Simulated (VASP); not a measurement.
## TiTe2: single point with PBE+D3(BJ)

Slab: TiTe2, a slab with vacuum.

```
Ti Te
1.0
     3.65272    0.00000    0.00000
    -1.82636    3.16335    0.00000
     0.00000    0.00000   23.99473
Ti Te
1 2
Direct
  0.00000 0.00000 0.26222
  0.33333 0.66667 0.33690
  0.33333 0.66667 0.18754
```

The cell was built by a generator and needn't be a form met in nature.

The cell isn't the ideal one: the lower layer alone in the bilayer's cell.

- Program: VASP 6.6.1
- Task: single point
- Functional: PBE
- Dispersion: D3(BJ)
- Potentials or basis: VASP PAW PBE potentials, release 64 (Ti_sv, Te)
- Cutoff: 520 eV
- k mesh: 9 × 9 × 1
- Occupations: gaussian, width 0.05 eV
- Spin: no spin polarisation
- Dipole correction: yes
- Further INCAR settings: ALGO = Normal; EDIFF = 1e-06; NBANDS = 19

| Property | Result |
| --- | --- |
| Largest force | 0.144 eV/Å |
| Band gap on the k mesh | none (metal or under the smearing width) |
| Dispersion energy per atom | -0.362 eV |
| Work function of the upper face | 5.15 eV |
| Work function of the lower face | 5.15 eV |

Forces in eV/Å, atoms in the order of the input:
```
Ti   0.000  0.000  0.000
Te   0.000  0.000  0.144
Te   0.000  0.000 -0.144
```

Levels at points of the mesh, in eV from the Fermi level:
```csv
k point,band 8,band 9,band 10,band 11,band 12,band 13,band 14,band 15,band 16,band 17
"(0.00, 0.00, 0.00)",-1.28,-0.72,-0.72,0.03,0.03,0.72,2.97,2.97,3.12,3.12
```

Run time: 98 s on 1 thread of Intel(R) Xeon(R) Platinum 8259CL CPU @ 2.50GHz (Skylake/Cascade Lake), on a shared host, peak memory 0.4 GiB.

Spin-orbit coupling is left out, which matters for the levels of Te.
